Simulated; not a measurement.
All numbers below come from an electronic-structure code, DFT PBE, scalar-relativistic, plane waves, PAW. Settings: cutoff 420 eV, Γ-centred meshes spaced at most about 0.3 Å⁻¹, and about 0.25 Å⁻¹ or finer for metals (2π included), Gaussian smearing. No spin polarisation.

All energies are static (0 K, no zero-point motion).

Two forms of Sn3Se2 were relaxed alike.

A.

```yaml
crystal:
  lattice:
    - [3.08274, 1.77982, 8.67796]
    - [-3.08274, 1.77982, 8.67796]
    - [0.00000, -3.55965, 8.67796]
  atoms:
    - { symbol: Sn, position: [0.61552, 0.88448, 0.25000] }
    - { symbol: Sn, position: [0.25000, 0.61552, 0.88448] }
    - { symbol: Sn, position: [0.88448, 0.25000, 0.61552] }
    - { symbol: Sn, position: [0.38448, 0.11552, 0.75000] }
    - { symbol: Sn, position: [0.75000, 0.38448, 0.11552] }
    - { symbol: Sn, position: [0.11552, 0.75000, 0.38448] }
    - { symbol: Se, position: [0.32039, 0.32039, 0.32039] }
    - { symbol: Se, position: [0.17961, 0.17961, 0.17961] }
    - { symbol: Se, position: [0.67961, 0.67961, 0.67961] }
    - { symbol: Se, position: [0.82039, 0.82039, 0.82039] }
```

B.

```yaml
crystal:
  lattice:
    - [4.00143, 0.00000, 0.00000]
    - [-2.00072, 3.46534, 0.00000]
    - [0.00000, 0.00000, 9.98580]
  atoms:
    - { symbol: Sn, position: [0.00000, 0.00000, 0.00000] }
    - { symbol: Sn, position: [0.66667, 0.33333, 0.38033] }
    - { symbol: Sn, position: [0.33333, 0.66667, 0.61967] }
    - { symbol: Se, position: [0.33333, 0.66667, 0.19376] }
    - { symbol: Se, position: [0.66667, 0.33333, 0.80624] }
```

Question: Which would you expect to be lower, and how large is the difference?

Answer: B is lower, by 88 meV/atom. A has space group R-3c (No. 167), 28.6 Å³/atom and no gap on its mesh; B has space group P-3m1 (No. 164), 27.7 Å³/atom and no gap. Counting Se atoms around Sn (those within 1.25 times the shortest such distance or 1.15 times the sum of covalent radii, 1.27 where that leaves under three; a plus sign parts nearer from farther groups; a slash parts the counts of unlike sites), A has Sn 2+2 and B has Sn 3/6. The denser one is the lower, and pressure would at first widen the difference. In A, Sn is surrounded by 2 Se at 2.90 Å, 2 Se at 3.18 Å and 4 Sn at 3.40 Å; Se has 3 Sn at 2.90 Å, 3 Sn at 3.18 Å and 4 Se at 3.62–3.66 Å. In B, around Sn on a site of symmetry -3m lie 6 Se at 3.01 Å; Sn on a site of symmetry 3m is surrounded by 3 Se at 2.97 Å and 3 Sn at 3.32 Å; Se has 6 Sn at 2.97–3.01 Å. Both come from invented guesses. The lowest form computed isn't among them: it has space group Cm (No. 8), 28.5 Å³/atom and lies 97 meV/atom below the best shown.

Cells relaxed within their symmetry can be saddle points. Some candidate types were left out of the draw beforehand, so a known form may be missing.
